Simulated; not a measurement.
**SiTe2: a single-point run**

Wanted: a converged single-point run for SiTe2, and a check of what comes out. The structure is shown as the input types it. The cell is built on a prototype (3R-MoS2 type) and needn't be the phase found in nature.

Computed with an electronic-structure code (density functional or hybrid calculation with the settings of its input, plane waves (as first typed), unless a step's input says otherwise).

1 further run of the same task is left out (it didn't finish).

**1. Starting point**

It takes space group R3m (No. 160, trigonal). The conventional cell has a = 3.857 Å, b = 3.857 Å, c = 18.124 Å, α = 90.00°, β = 90.00°, γ = 120.00°. Around Si (site symmetry 3m) lie 6 Te at 2.82 to 2.86 Å. Around Te (site symmetry 3m) lie 3 Si at 2.86 Å. Around Te (site symmetry 3m) lie 3 Si at 2.82 Å.

As a file:

```cif
data_structure
_symmetry_space_group_name_H-M 'R3m:H'
_symmetry_Int_Tables_number 160
_cell_length_a 3.8573
_cell_length_b 3.8573
_cell_length_c 18.1238
_cell_angle_alpha 90.000
_cell_angle_beta 90.000
_cell_angle_gamma 120.000
_cell_volume 233.53
loop_
_atom_site_label
_atom_site_type_symbol
_atom_site_symmetry_multiplicity
_atom_site_Wyckoff_symbol
_atom_site_fract_x
_atom_site_fract_y
_atom_site_fract_z
_atom_site_occupancy
Si1 Si 3 a 0.66667 0.33333 0.33210 1
Te1 Te 3 a 0.33333 0.66667 0.09750 1
Te2 Te 3 a 0.00000 0.00000 0.23707 1
```

**2. The run**

Contents of input.yaml:

```yaml
crystal:
  lattice:
    - [1.9286588714, 1.1135117186, 6.0412807703]
    - [-1.9286588714, 1.1135117186, 6.0412807703]
    - [0.0, -2.2270234371, 6.0412807703]
  atoms:
    - { symbol: Si, position: [-0.0012317406, -0.0012317406, -0.0012317406] }
    - { symbol: Te, position: [0.4308317628, 0.4308317628, 0.4308317628] }
    - { symbol: Te, position: [0.2370666445, 0.2370666445, 0.2370666445] }
kpoints:
  mp_grid: { grid: [6, 6, 6] }
hamiltonian:
  xc: pbe
scf:
  occupations: { method: fermi_dirac, width: 0.02 }
  n_extra_bands: 4
  convergence: { dr2_threshold: 0.01 }
  max_iter: 73
output:
  forces: true
  stress: true
  eigenvalues: true
```

Run with:

```
dft run input.yaml --threads 4 --pin off --max-ram 3686MiB --backend cpu --events-out ev --progress --plain --runs-dir out
```

**Question.** How will this run end, and is anything wrong with its input?

The program finished normally, with warnings (force scf threshold loose, stress scf threshold loose). Its log warns: «scf.convergence.dr2_threshold = 1e-2 eV is looser than this run's default, which is 1e-7 eV or tighter. The error in the forces grows as the threshold's square root ...»

The threshold asked is loose, but the program put off the close and ended at dr2 = 3.5e-7, so little accuracy was lost here.

The test: delete scf.convergence.dr2_threshold (the default then holds).

Cost: of two timed runs behind this (inputs of 3 atoms), the shorter needed 2.8 s of wall time and the longer 3.9 s, on 4 threads of Arm Neoverse N1. Among them: PBE single point, 3.9 s. The hosts were shared with other jobs. The program was a development build.
